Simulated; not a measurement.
## Two states of MnSb

```xyz
4
Lattice="5.4906 2.7453 2.7453 2.7453 5.4906 2.7453 2.7453 2.7453 5.4906" Properties=species:S:1:pos:R:3 pbc="T T T"
Mn    0.0000    0.0000    0.0000
Mn    5.4906    5.4906    5.4906
Sb    2.7453    2.7453    2.7453
Sb    8.2359    8.2359    8.2359
```

Single point with PBE, with U_eff = 6.27 eV on Mn d (all-electron-ortho-atomic projectors). Cutoff 420 eV, PAW datasets, 6×6×6 Γ-centred k mesh, fermi-dirac filling (width 0.1 eV).

State A: Mn1 up, Mn2 up (collinear spin). State B: Mn1 up, Mn2 down (collinear spin).

Q: Compare the two self-consistent states.

A: State A is lower by 158.5 meV an atom at zero smearing; in free energy at this smearing B lies +152.3 meV an atom from A.

```json
{"state": "A", "free energy (meV/atom)": "0.0", "largest moment in a small sphere (μB)": "4.37", "net moment (μB/cell)": "8.42", "gap on mesh (eV)": "metal", "pressure (GPa)": "16.1", "largest force (eV/Å)": "0.00"}
{"state": "B", "free energy (meV/atom)": "152.3", "largest moment in a small sphere (μB)": "4.40", "net moment (μB/cell)": "0.00", "gap on mesh (eV)": "metal", "pressure (GPa)": "18.3", "largest force (eV/Å)": "0.00"}
```

Origin: a known structure type with other elements, at an estimated volume, so it need not be a known compound. Caveats: the k mesh is coarse if the cell is a metal; atoms or cell far from equilibrium.

Run times: of two timed runs behind this (inputs of 4 atoms), the shorter took 47 s of wall time and the longer 50 s, on one thread (processor not recorded). The program was a development build.
